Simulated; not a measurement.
This guess for Fe3Co is about to be relaxed.

```yaml
crystal:
  lattice:
    - [2.47175, 0.00000, 0.00000]
    - [-1.23587, 2.14059, 0.00000]
    - [0.00000, 0.00000, 8.40164]
  atoms:
    - { symbol: Fe, position: [0.33333, 0.66667, 0.00000] }
    - { symbol: Fe, position: [0.66667, 0.33333, 0.25000] }
    - { symbol: Fe, position: [0.66667, 0.33333, 0.75000] }
    - { symbol: Co, position: [0.33333, 0.66667, 0.50000] }
```

Level of theory: DFT PBE, scalar-relativistic, plane waves, PAW. Cutoff 420 eV, Gaussian smearing, Γ-centred meshes. Cell and atoms relax on a converged mesh. In metals the finer mesh still leaves noise of several meV/atom or more. The steps can't lower the symmetry of their start, moments included. Collinear spin, starting moments 4 -4 -4 -3 μB in the order of the atoms.

A guess keeps its type if space group and coordination stay and the shape of the cell changes little (axis ratios within about 15 %, angles within 6°); the volume may change.

Question: Will the relaxed cell still be of the starting type?

Answer: It keeps its type. The symmetry stays P-6m2 (No. 187). The volume per atom shrinks by 5.2 %, from 11.1 to 10.5 Å³. The shortest distance goes from 2.47 Å (Co–Co and Fe–Fe) to 2.43 Å (Fe–Fe). The ratio c/a of the conventional cell changes by a factor of 0.95. Counting neighbours within 15 % of an atom's shortest distance, the start has Co 12, Fe 12 and the end Co 12, Fe 12.

The last run used collinear spin, a 24×24×6 mesh (in the run's order of axes) for its 4-atom cell and Gaussian smearing of 0.10 eV. Another magnetic order may lie lower. A structure relaxed within its symmetry needn't be a true minimum.

Wall times with 4 atoms in the input, where recorded: PBE single point, 6.5 s; PBE cell relaxation, 8.2 min. They ran on 4 threads of Intel Xeon at 2.5 GHz (Skylake/Cascade Lake). Launch command: `dft run input.yaml --threads 4 --pin off --max-ram 8192MiB --backend cpu --events-out ev --progress --plain --runs-dir out`. This isn't a like-for-like benchmark. The hosts were shared, so the times are rough. The program was a development build.
